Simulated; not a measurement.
# CuO (P4_2/mmc): settings compared, part 2 of 2

## 6. Single point, RPBE, 12.22 Å³/atom (volume scaled by 0.98)

input.yaml

```yaml
crystal:
  lattice:
    - [3.3990834929, 0.0, 0.0]
    - [0.0, 3.3990834929, 0.0]
    - [0.0, 0.0, 4.2318669172]
  atoms:
    - { symbol: Cu, position: [0.0, 0.5, 0.0] }
    - { symbol: Cu, position: [0.5, 0.0, 0.5] }
    - { symbol: O, position: [0.0, 0.0, 0.25] }
    - { symbol: O, position: [0.0, 0.0, 0.75] }
hamiltonian:
  xc: rpbe
  pseudopotentials: { kind: paw }
kpoints:
  mp_grid: { grid: [8, 8, 6] }
scf:
  occupations: { method: fermi_dirac, width: 0.05 }
output:
  forces: true
  stress: true
  eigenvalues: true
```

Potentials or basis: built-in PAW.

Started as:

```console
dft run input.yaml --threads 2 --pin off --max-ram 5632MiB --backend cpu --events-out ev --progress --plain --runs-dir out
```

Run time: 2.6 s. Hardware: 2 threads of Arm Neoverse V1, shared host; peak memory 0.35 GiB.

The run converged. Its results:

| Quantity | Value |
| --- | --- |
| Free energy | -14395.0273 eV |
| Pressure | 4.1 GPa |
| Band gap on the k mesh | none (metal or under the smearing width) |

Caveat: the pressure holds a Pulay correction of +0.5 GPa for the finite cutoff; the run has no spin polarisation; semilocal functionals often make such compounds metallic where correlation or magnetic order opens a gap, which also shifts bond lengths; the PAW data sets come from PBE, with cores solved anew for the run's functional, which leaves a small shift of forces and pressure.

## 7. Single point, RPBE, 12.47 Å³/atom

Edit input.yaml of step 6 so:

```diff
@@ -2,5 +2,5 @@
   lattice:
-    - [3.3990834929, 0.0, 0.0]
-    - [0.0, 3.3990834929, 0.0]
-    - [0.0, 0.0, 4.2318669172]
+    - [3.42205097, 0.0, 0.0]
+    - [0.0, 3.42205097, 0.0]
+    - [0.0, 0.0, 4.26046148]
   atoms:
```

Started as:

```console
dft run input.yaml --threads 2 --pin off --max-ram 5632MiB --backend cpu --events-out ev --progress --plain --runs-dir out
```

Wall time 2.6 s (2 threads of Arm Neoverse V1, shared host); peak memory 0.36 GiB.

The run converged. Its results:

```yaml
Free_energy: -14395.0446 eV
Pressure: 1.6 GPa
Band_gap_on_the_k_mesh: none (metal or under the smearing width)
```

Caveat: the pressure holds a Pulay correction of +0.5 GPa for the finite cutoff; the run has no spin polarisation; semilocal functionals often make such compounds metallic where correlation or magnetic order opens a gap, which also shifts bond lengths; the PAW data sets come from PBE, with cores solved anew for the run's functional, which leaves a small shift of forces and pressure.

## 8. Single point, RPBE, 12.72 Å³/atom (volume scaled by 1.02)

Edit input.yaml of step 7 so:

```diff
@@ -2,5 +2,5 @@
   lattice:
-    - [3.42205097, 0.0, 0.0]
-    - [0.0, 3.42205097, 0.0]
-    - [0.0, 0.0, 4.26046148]
+    - [3.4447142197, 0.0, 0.0]
+    - [0.0, 3.4447142197, 0.0]
+    - [0.0, 0.0, 4.288677279]
   atoms:
@@ -21 +21,5 @@
   eigenvalues: true
+  write_density: true
+  write_potential: true
+  elf: true
+  volumetric_format: npy
```

Started as:

```console
dft run input.yaml --threads 2 --pin off --max-ram 5632MiB --backend cpu --events-out ev --progress --plain --runs-dir out
```

Run time: 3.5 s. Hardware: 2 threads of Arm Neoverse V1, shared host; peak memory 0.36 GiB.

The run converged. Its results:

```yaml
Free_energy: -14395.0471 eV
Pressure: -0.7 GPa
Band_gap_on_the_k_mesh: none (metal or under the smearing width)
```

Caveat: the pressure holds a Pulay correction of +0.5 GPa for the finite cutoff; the run has no spin polarisation; semilocal functionals often make such compounds metallic where correlation or magnetic order opens a gap, which also shifts bond lengths; the PAW data sets come from PBE, with cores solved anew for the run's functional, which leaves a small shift of forces and pressure.

## 9. Single point, RPBE, 12.97 Å³/atom (volume scaled by 1.04)

Edit input.yaml of step 8 so:

```diff
@@ -2,5 +2,5 @@
   lattice:
-    - [3.4447142197, 0.0, 0.0]
-    - [0.0, 3.4447142197, 0.0]
-    - [0.0, 0.0, 4.288677279]
+    - [3.4670831206, 0.0, 0.0]
+    - [0.0, 3.4670831206, 0.0]
+    - [0.0, 0.0, 4.3165266131]
   atoms:
@@ -21,5 +21 @@
   eigenvalues: true
-  write_density: true
-  write_potential: true
-  elf: true
-  volumetric_format: npy
```

Potentials or basis: built-in PAW.

Started as:

```console
dft run input.yaml --threads 2 --pin off --max-ram 5632MiB --backend cpu --events-out ev --progress --plain --runs-dir out
```

It took 2.7 s on 2 threads of Arm Neoverse V1, shared host; peak memory 0.36 GiB.

The run converged. Its results:

| Property | Result |
| --- | --- |
| Free energy | -14395.0367 eV |
| Pressure | -2.7 GPa |
| Band gap on the k mesh | none (metal or under the smearing width) |

Caveat: the pressure holds a Pulay correction of +0.5 GPa for the finite cutoff; the run has no spin polarisation; semilocal functionals often make such compounds metallic where correlation or magnetic order opens a gap, which also shifts bond lengths; the PAW data sets come from PBE, with cores solved anew for the run's functional, which leaves a small shift of forces and pressure.

## 10. Single point, RPBE, 13.22 Å³/atom (volume scaled by 1.06)

Edit input.yaml of step 9 so:

```diff
@@ -2,5 +2,5 @@
   lattice:
-    - [3.4670831206, 0.0, 0.0]
-    - [0.0, 3.4670831206, 0.0]
-    - [0.0, 0.0, 4.3165266131]
+    - [3.489167048, 0.0, 0.0]
+    - [0.0, 3.489167048, 0.0]
+    - [0.0, 0.0, 4.3440211544]
   atoms:
@@ -21 +21,5 @@
   eigenvalues: true
+  write_density: true
+  write_potential: true
+  elf: true
+  volumetric_format: npy
```

Started as:

```console
dft run input.yaml --threads 2 --pin off --max-ram 5632MiB --backend cpu --events-out ev --progress --plain --runs-dir out
```

Wall time 3.6 s (2 threads of Arm Neoverse V1, shared host); peak memory 0.37 GiB.

It converged, with:

```
Free energy            : -14395.0143 eV
Pressure               : -4.5 GPa
Band gap on the k mesh : none (metal or under the smearing width)
```

Caveat: the pressure holds a Pulay correction of +0.5 GPa for the finite cutoff; the run has no spin polarisation; semilocal functionals often make such compounds metallic where correlation or magnetic order opens a gap, which also shifts bond lengths; the PAW data sets come from PBE, with cores solved anew for the run's functional, which leaves a small shift of forces and pressure.

## 11. Equation of state, RPBE

No new run: the results of the series are fitted here.

Results:

```yaml
Equilibrium_volume: 12.64 Å³/atom
Bulk_modulus_at_fixed_shape_and_positions: 111 GPa
Pressure_derivative_of_the_bulk_modulus: 4.7
```

Energy against volume, from the lowest point:
| volume (Å³/atom) | energy (meV/atom) |
| --- | --- |
| 11.725 | 26.53 |
| 11.974 | 13.44 |
| 12.224 | 4.96 |
| 12.473 | 0.63 |
| 12.722 | 0.00 |
| 12.972 | 2.59 |
| 13.221 | 8.20 |

Caveat: the potentials were made for another functional, which shifts forces and pressure; the cell was scaled at fixed shape and fractional positions, which overstates the stiffness of a crystal with free parameters, most of all of layers and chains; the run has no spin polarisation.

## 12. Overview

| task | level | k mesh | gap on the mesh (eV) |
| --- | --- | --- | --- |
| density of states | PBE | 8 × 8 × 6 | none |
| phonons | PBEsol | 7 × 7 × 5 | none |
| equation of state | RPBE | 8 × 8 × 6 | - |

Alike in all rows: potentials or basis built-in PAW; no spin polarisation; cell as given; cutoff (eV) 420; smearing fermi-dirac 0.05 eV.

Caveats: the run has no spin polarisation; semilocal functionals often make such compounds metallic where correlation or magnetic order opens a gap, which also shifts bond lengths (some runs); the PAW data sets come from PBE, with cores solved anew for the run's functional, which leaves a small shift of forces and pressure (some runs); the potentials were made for another functional, which shifts forces and pressure (some runs); the cell was scaled at fixed shape and fractional positions, which overstates the stiffness of a crystal with free parameters, most of all of layers and chains (some runs).

Absolute energies hang on the potentials; compare differences alone.
